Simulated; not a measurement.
# HgTe under strain: Quadrupolar parameters

The cell is a structure deposited in the COD, relaxed with PBE at fixed cell and then changed (z stretched by 3 %, ions relaxed).

```
CELL_PARAMETERS angstrom
0.00000 2.92150 3.00915
2.92150 0.00000 3.00915
2.92150 2.92150 0.00000
ATOMIC_POSITIONS crystal
Hg 0.00000 0.00000 0.00000
Te 0.50000 0.50000 0.50000
```

Sites (sets of like atoms) are named by element and the number of their first atom in this list.

All values are calculated (DFT, PBE, plane waves and PAW, scalar-relativistic, 420 eV cutoff, Γ-centred 14×14×14 k-points, Fermi–Dirac smearing 0.05 eV), not measured.

Conventions: |V_zz| ≥ |V_yy| ≥ |V_xx|, η = (V_xx − V_yy)/V_zz, C_Q = eQV_zz/h. Directions are in the Cartesian axes of the cell vectors above, for the atom listed; none is given where the gradient is under 0.02 or η is above 0.95.

| site | first atom | first shell | V_zz (10²¹ V/m²) | η | direction of V_zz (x, y, z) |
| --- | --- | --- | --- | --- | --- |
| Hg | 1 | 6 Te at 2.92–3.01 Å | 3.12 | 0.00 | 0.00 0.00 1.00 |
| Te | 2 | 6 Hg at 2.92–3.01 Å | -7.18 | 0.00 | 0.00 0.00 1.00 |

An axis of threefold or higher order runs through Hg and Te, so V_zz lies along it and η is zero.

The run finds no gap above 0.1 eV (a metal, or nearly one), so the gradients can move by 10 % or more with the k-mesh. Spin–orbit coupling is left out, which by the program's warning shifts gradients at and beside heavy atoms such as Hg by some per cent, and by up to a factor of two. At this changed cell the PBE pressure is 8 GPa.

The run behind this (2 atoms in its input) took 13 s of wall time on one thread of Intel Xeon Platinum 8375C (Ice Lake), with a peak memory of 0.62 GiB. Command: `dft run input.yaml --threads 1 --pin off --max-ram 3072MiB --backend cpu --events-out ev --progress --plain --runs-dir out`. The host was shared with other jobs. The program was a development build.
